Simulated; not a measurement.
# zincblende-structured LaP

The computed numbers are results of PBE, scalar-relativistic (no spin polarisation) in a plane-wave PAW code at 420 eV, 10×10×10 k-mesh, Gaussian smearing of 0.05 eV; PAW files: the program's generated set soft_2.

```cif
data_structure
_symmetry_space_group_name_H-M 'P 1'
_symmetry_Int_Tables_number 1
_cell_length_a 4.6864
_cell_length_b 4.6864
_cell_length_c 4.6864
_cell_angle_alpha 60.000
_cell_angle_beta 60.000
_cell_angle_gamma 60.000
_cell_volume 72.78
loop_
_atom_site_label
_atom_site_type_symbol
_atom_site_fract_x
_atom_site_fract_y
_atom_site_fract_z
_atom_site_occupancy
La1 La 0.00000 0.00000 0.00000 1
P1 P 0.25000 0.25000 0.25000 1
```

The start was a prototype's sites filled with these elements. The Crystallography Open Database lists the compound in space group Fm-3m (rock salt), so this is a trial structure.

Path: Γ–X–U | K–Γ–L–W–X, with Γ = (0.000, 0.000, 0.000), X = (-0.500, -0.500, 0.000), U = (-0.375, -0.375, 0.250), K = (-0.375, 0.000, 0.375), L = (0.000, 0.000, 0.500), W = (-0.500, -0.250, 0.250) in reciprocal vectors of the calculation's cell.

Q: Is it a metal or an insulator, and if it has a gap, where are the band edges on this path?

A: An insulator with a gap of 1.53 eV on the path, the valence band topping at W and the conduction band bottoming between X and U; the smallest direct gap is 1.53 eV.

Bands as a text map, energy in eV from the Fermi level (dashes), each leg drawn with the same width:
```
  2.86 |   *         ***  **         ******        **   
  2.57 |  *             **  **     **     *********     
  2.29 |************************************************
  2.00 |************************************************
  1.71 |  ************  *****      *********************
  1.43 |  *               * *     *       *             
  1.14 | * *             *   ** **         *            
  0.86 |*   *************      *            ************
  0.57 |                                                
  0.29 |                                                
  0.00 |------------------------------------------------
 -0.29 |                                                
 -0.57 |                                                
 -0.86 |      ********                       ***********
 -1.14 |     *       ****                  **     **    
 -1.43 |    *           ***              **      *      
 -1.71 |  **             ****      **************       
 -2.00 |**              ***  ****** ***      *****      
 -2.29 |  **         ***   **     **              **    
 -2.57 |    *********                               ****
 -2.86 |                                                
 -3.14 |                                                
 -3.43 |                                                
 -3.71 |                                                
 -4.00 |                                                
 -4.29 |                                                
 -4.57 |                                                
 -4.86 |                                                
        Γ      X      UK       Γ       L       W       X
```

Formal charges La³⁺, P³⁻ balance and leave closed shells on every ion, so a band insulator is expected, and the gap is 1.53 eV.

Within 0.6 eV of the edges the projected states are 72 % P 3p at the top of the valence band and 74 % La 5d at the bottom of the conduction band. The valence edge mixes anion p with metal states, so the bond is partly covalent and the gap isn't a plain transfer from P to La.

Run time: 15 s on 2 threads of Arm Neoverse V2 (shared host), peak memory 0.4 GiB.

Semilocal functionals underestimate band gaps, commonly by a third or more. Scalar-relativistic only: spin–orbit splittings of the heavy atoms' levels are missing.
